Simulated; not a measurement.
Here is an unrelaxed guess for ZnCdTe2.

```xyz
4
Lattice="4.2399 0.0000 0.0000 0.0000 4.2399 0.0000 0.0000 0.0000 5.9961" Properties=species:S:1:pos:R:3 pbc="T T T"
Zn    2.1200    2.1200    0.0000
Cd    0.0000    0.0000    2.9981
Te    2.1200    0.0000    4.4971
Te    0.0000    2.1200    1.4990
```

All numbers below come from DFT PBE, scalar-relativistic, plane waves, PAW. Settings: cutoff 420 eV, Γ-centred mesh 4×4×4 on the computed 4-atom cell, Gaussian smearing of 0.10 eV; no spin polarisation.

The zero of energy is the elements' standard structures at the same level; no fitted shifts are applied.

Q: Estimate its pressure, forces and energy as it stands.

A: The pressure is 13.0 GPa (the mean over three directions, positive in compression), the largest force is 1.70 eV/Å, and the energy is −0.20 eV/atom against the elements. The shortest distance is 2.60 Å.

Q: How much does it gain on relaxing, and where does it end?

A: Relaxing gains about 0.25 eV/atom in 11 ionic steps and ends at −0.454 eV/atom on the finer mesh. The symmetry stays P-4m2 (No. 115). The volume per atom grows by 21.5 %, from 26.9 to 32.7 Å³. The shortest distance goes from 2.60 Å (Cd–Te and Zn–Te) to 2.70 Å (Zn–Te). Conventional cell: a = 4.511 Å, c = 6.438 Å. Around Zn lie 4 Te at 2.70 Å; Cd is surrounded by 4 Te at 2.85 Å; Te is surrounded by 2 Zn at 2.70 Å and 2 Cd at 2.85 Å.

The last run used a 6×6×4 mesh (in the run's order of axes) for its 4-atom cell and Gaussian smearing of 0.02 eV. Spin–orbit coupling, which can matter for Te, is left out. The reference form of Te is held partly by dispersion forces, which this level lacks. The relaxation can't lower the symmetry of the start. A structure relaxed within its symmetry needn't be a true minimum.

Wall-clock times with 4 atoms in the input, where recorded: PBE single point, 8.8 s; PBE cell relaxation (2 runs), 59 to 86 s each. They ran on one thread of Intel Xeon at 2.7 GHz. Launch command: `dft run input.yaml --threads 1 --pin off --max-ram 2560MiB --backend cpu --events-out ev --progress --plain --runs-dir out`. The times give a sense of scale, and aren't a controlled comparison. The hosts were shared, so the times are rough. The program was a development build.
